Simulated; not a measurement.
Zincblende CdO, relaxed with r2SCAN, was run under altered settings. All numbers are computed, without spin polarisation but where a row says otherwise.

```
Cd O
1.0
     0.00000    2.53572    2.53572
     2.53572    0.00000    2.53572
     2.53572    2.53572    0.00000
Cd O
1 1
Direct
  0.00000 0.00000 0.00000
  0.25000 0.25000 0.25000
```

The base run's other keys:
```yaml
kpoints:
  mp_grid: { grid: [4, 4, 4] }
hamiltonian:
  xc: hse06
scf:
  occupations: { method: fermi_dirac, width: 0.02 }
  n_extra_bands: 4
```

It takes 22 iterations with 609 plane waves at 420 eV and 8 k points, and leaves a mean stress of +0.27 GPa. The gap over this mesh is 1.009 eV.

Outcomes, with energy and stress as changes against the base:

| setting | outcome | ΔF (meV/atom) | Δ mean stress (GPa) | gap on the mesh (eV) | iterations |
| --- | --- | --- | --- | --- | --- |
| PBE hybrid, exx coeff 0.1, unscreened | converged | – | +2.0 | 0.461 | 22 |
| PBE hybrid, exx coeff 0.75, unscreened | converged | – | -6.2 | 6.312 | 27 |
| PBE hybrid, exx coeff 0.35, omega 0.3 1/Å | converged | – | -1.0 | 1.282 | 19 |
| PBE hybrid, exx coeff 0.05, unscreened | converged, warned | – | +2.8 | none | 32 |
| scf.n_extra_bands: 24 | converged | 0.0 | 0.0 | 1.009 | 21 |
| basis.ecutwfc: 80 | converged, warned | +364592 | -240.6 | none | 15 |

A dash marks a value that wasn't obtained or can't be compared. Stress is positive in compression.

- PBE hybrid, exx coeff 0.1, unscreened. That is 10 % exact exchange, at all ranges, against HSE06's 25 % screened at 0.208 1/Å. The mean stress moves by +2.0 GPa and the gap on the mesh by -0.548 eV (to 0.461). Totals of different functionals aren't comparable.
- PBE hybrid, exx coeff 0.75, unscreened. That is 75 % exact exchange, at all ranges, against HSE06's 25 % screened at 0.208 1/Å. The mean stress moves by -6.2 GPa and the gap on the mesh by +5.303 eV (to 6.312). Totals of different functionals aren't comparable.
- PBE hybrid, exx coeff 0.05, unscreened. That is 5 % exact exchange, at all ranges, against HSE06's 25 % screened at 0.208 1/Å. The mean stress moves by +2.8 GPa and the gap on the mesh by -1.009 eV (no gap is left). Totals of different functionals aren't comparable. Warned: filled band counts differ across k points.
- basis.ecutwfc: 80. 59 plane waves in place of 609. The free energy moves by +364592 meV an atom, the mean stress by -240.6 GPa and the gap on the mesh by -1.369 eV (no gap is left). The basis is too small: these are errors of the cutoff. Warned: cutoff below recommended, filled band counts differ across k points.

Within 1 meV an atom, 0.1 GPa and 0.005 eV of the base stay: scf.n_extra_bands: 24.

The runs are scalar-relativistic, without spin-orbit coupling.

The stress of a hybrid is loosely converged in these runs.

The meshes of the hybrids are coarse, so their gaps aren't converged to the digits shown.

Timing: 7 timed runs behind this (inputs of 2 atoms) needed 1.3 to 4.5 s of wall time each (median 3.2 s), on 4 threads (processor not recorded). Of these: HSE06 single point, 3 s. Launch command: `dft run input.yaml --threads 4 --pin off --max-ram 3686MiB --backend cpu --events-out ev --progress --plain --runs-dir out`. The program was a development build.
